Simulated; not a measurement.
Method: DFT PBE, scalar-relativistic, plane waves, PAW. All cells share a 420 eV cutoff and Γ-centred k meshes spaced at most about 0.3 Å⁻¹ (about 0.25 or finer for metals, 2π included). No spin polarisation in the final relaxations.

All energies are static (0 K, no zero-point motion). All come from trial cells, and lower structures may exist.

Question: Order these relaxed structures of AlB2Sb3 by energy, lowest first, with the energy over the lowest of them.
1. Space group I-4m2 (No. 119), tetragonal, a = 3.918 Å, c = 17.146 Å. Around Al lie 4 Sb at 2.61 Å; B has 4 Sb at 2.34 Å; Sb on a site of symmetry 2mm has 2 B at 2.34 Å and 2 Al at 2.61 Å; Sb on a site of symmetry -4m2 has 4 B at 2.34 Å.
2. Space group P6_3mc (No. 186), hexagonal, a = 3.900 Å, c = 19.930 Å. Around Al lie 4 Sb at 2.56–2.69 Å; B on its first site is surrounded by 4 Sb at 2.30–2.36 Å; B on its second site is surrounded by 4 Sb at 2.31–2.37 Å; around Sb on its first site lie 1 B at 2.30 Å and 3 Al at 2.56 Å; 2 more sites not described.

Answer: 1 (0 meV/atom), 2 (33 meV/atom). Forms: 1 Al and B ordered on zinc blende sites, I-4m2; 2 Al and B ordered on wurtzite sites, P6_3mc. Counting Sb atoms around Al and B (those within 1.25 times the shortest such distance or 1.15 times the sum of covalent radii, 1.27 where that leaves under three): cell 1 has Al 4, B 4; cell 2 has Al 4, B 4. Even the lowest lies +0.33 eV/atom against the elements.

These runs have no spin–orbit coupling, which can matter for Sb. Cells relaxed within their symmetry can be saddle points. Some types were kept out of the candidates beforehand, so the set may lack a known form.

Of two of the runs behind this (PBE cell relaxation; inputs of 6 to 12 atoms), the shorter took 9.1 min of wall time and the longer 9.6 min, on one thread of Intel Xeon at 2.5 GHz (Skylake/Cascade Lake). Launch command: `dft run input.yaml --threads 1 --pin off --max-ram 2560MiB --backend cpu --events-out ev --progress --plain --runs-dir out`. The hosts were shared, so the times are rough. The program was a development build.
